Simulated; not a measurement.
These are results of DFT PBE, scalar-relativistic, plane waves, PAW, not measurements. Settings: cutoff 420 eV, Γ-centred meshes spaced at most about 0.3 Å⁻¹, and about 0.25 Å⁻¹ or finer for metals (2π included), Gaussian smearing. Spin is collinear in cells that carry moments; the others ran without spin or lost their moments.

Each guess is relaxed in cell and atoms at zero pressure, on a coarse mesh first where it starts far from rest and then on a converged one. The steps can't lower the symmetry of the start, but it can rise. Energies are static (0 K, no zero-point motion).

Two unrelaxed guesses for Al₂NF₃:

Guess 1.

Space group P-3m1 (No. 164). a = 3.131 Å, b = 3.131 Å, c = 7.991 Å, α = 90.00°, β = 90.00°, γ = 120.00°
```json
{"atom": "Al", "site": "2d", "symmetry": "3m.", "x": "0.3333", "y": "0.6667", "z": "0.1647"}
{"atom": "N", "site": "1b", "symmetry": "-3m.", "x": "0.0000", "y": "0.0000", "z": "0.5000"}
{"atom": "F", "site": "2d", "symmetry": "3m.", "x": "0.3333", "y": "0.6667", "z": "0.6650"}
{"atom": "F", "site": "1a", "symmetry": "-3m.", "x": "0.0000", "y": "0.0000", "z": "0.0000"}
```

Guess 2.

Space group P3m1 (No. 156). a = 3.737 Å, b = 3.737 Å, c = 6.132 Å, α = 90.00°, β = 90.00°, γ = 120.00°
```json
{"atom": "Al", "site": "1b", "symmetry": "3m.", "x": "0.3333", "y": "0.6667", "z": "0.7302"}
{"atom": "Al", "site": "1b", "symmetry": "3m.", "x": "0.3333", "y": "0.6667", "z": "0.2617"}
{"atom": "N", "site": "1a", "symmetry": "3m.", "x": "0.0000", "y": "0.0000", "z": "0.5376"}
{"atom": "F", "site": "1c", "symmetry": "3m.", "x": "0.6667", "y": "0.3333", "z": "0.4768"}
{"atom": "F", "site": "1c", "symmetry": "3m.", "x": "0.6667", "y": "0.3333", "z": "0.0458"}
{"atom": "F", "site": "1a", "symmetry": "3m.", "x": "0.0000", "y": "0.0000", "z": "0.9479"}
```

Question: Do they relax into the same structure? If not, which is lower?

Answer: No. Guess 1 ends lower, by 0.33 eV/atom. Guess 1: P-3m1 at 11.3 Å³/atom → P-3m1 at 9.2 Å³/atom; Guess 2: P3m1 at 12.4 Å³/atom → P3m1 at 13.4 Å³/atom. Counting F or N atoms around Al (for each partner element, those within 1.25 times its shortest distance or 1.15 times the sum of covalent radii, where it is the nearest in units of that sum or under 1.3; a slash parts the counts of unlike sites), the end of guess 1 has Al 6 and the end of guess 2 has Al 3/6. End of guess 1. Conventional cell: a = 3.073 Å, c = 6.766 Å. Around Al lie 3 F at 1.89 Å and 3 N at 2.13 Å; N is surrounded by 6 Al at 2.13 Å and 6 F at 2.56 Å; F on a site of symmetry 3m has 3 Al at 1.89 Å, 3 F at 2.35 Å and 3 N at 2.56 Å; 1 more site not described. End of guess 2. Conventional cell: a = 3.023 Å, c = 10.174 Å. Al on its first site has 3 N at 1.85 Å and 3 F at 2.35 Å; N is surrounded by 3 Al at 1.85 Å and 1 F at 2.19 Å; F on its first site is surrounded by 3 Al at 2.11 Å and 1 F at 2.30 Å; 3 more sites not described.

Ends held by symmetry can be saddle points. No dispersion correction is applied, so the spacing and binding between layers, chains or molecules are poorly described (P-3m1, P3m1), and this can change margins and order among such cells. Another magnetic order may lie lower.
